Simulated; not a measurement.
# A point defect in BaSnO3: Pb on a Sn site

Program: an electronic-structure code. Level of theory: DFT PBE, scalar-relativistic, plane waves, PAW. These are calculated values, not measurements.

### 1 The starting structure

It takes space group Pm-3m (No. 221, cubic). The conventional cell has a = 4.176 Å, b = 4.176 Å, c = 4.176 Å, α = 90.00°, β = 90.00°, γ = 90.00°. Ba (site symmetry m-3m) has 12 O at 2.95 Å as nearest neighbours. Around Sn (site symmetry m-3m) lie 6 O at 2.09 Å. O (site symmetry 4/mmm) has 2 Sn at 2.09 Å and 4 Ba at 2.95 Å as nearest neighbours.

Structure file:

```cif
data_structure
_symmetry_space_group_name_H-M 'P 1'
_symmetry_Int_Tables_number 1
_cell_length_a 4.1758
_cell_length_b 4.1758
_cell_length_c 4.1758
_cell_angle_alpha 90.000
_cell_angle_beta 90.000
_cell_angle_gamma 90.000
_cell_volume 72.82
loop_
_atom_site_label
_atom_site_type_symbol
_atom_site_fract_x
_atom_site_fract_y
_atom_site_fract_z
_atom_site_occupancy
Ba1 Ba 0.50000 0.50000 0.50000 1
Sn1 Sn 0.00000 0.00000 0.00000 1
O1 O 0.50000 0.00000 0.00000 1
O2 O 0.00000 0.50000 0.00000 1
O3 O 0.00000 0.00000 0.50000 1
```

This cell was relaxed beforehand with the same method: volume 14.56 Å³/atom, gap on the mesh 0.48 eV.

### 2 Seeking the band edges of the host

File input.yaml:

```yaml
crystal:
  lattice:
    - [4.175815104, 0.0, 0.0]
    - [0.0, 4.175815104, 0.0]
    - [0.0, 0.0, 4.175815104]
  atoms:
    - { symbol: Ba, position: [0.5, 0.5, 0.5] }
    - { symbol: Sn, position: [0.0, 0.0, 0.0] }
    - { symbol: O, position: [0.5, 0.0, 0.0] }
    - { symbol: O, position: [0.0, 0.5, 0.0] }
    - { symbol: O, position: [0.0, 0.0, 0.5] }
basis:
  ecutwfc: 420
  xc_grid: 2
kpoints:
  mp_grid: { grid: [8, 8, 8] }
  band_path: { path: [VBM, CBM], npoints: 2 }
hamiltonian:
  xc: pbe
scf:
  occupations: { method: gaussian, width: 0.02 }
output:
  forces: true
  stress: true
  eigenvalues: true
```

Launch:

```bash
$ dft run input.yaml --threads 8 --pin off --max-ram 20480MiB --backend cpu --events-out ev --progress --plain --runs-dir out
```

Q: Estimate wall time and peak memory on 8 threads of Arm Neoverse V1, shared host.

About 1.9 s, with a peak of 0.47 GiB.
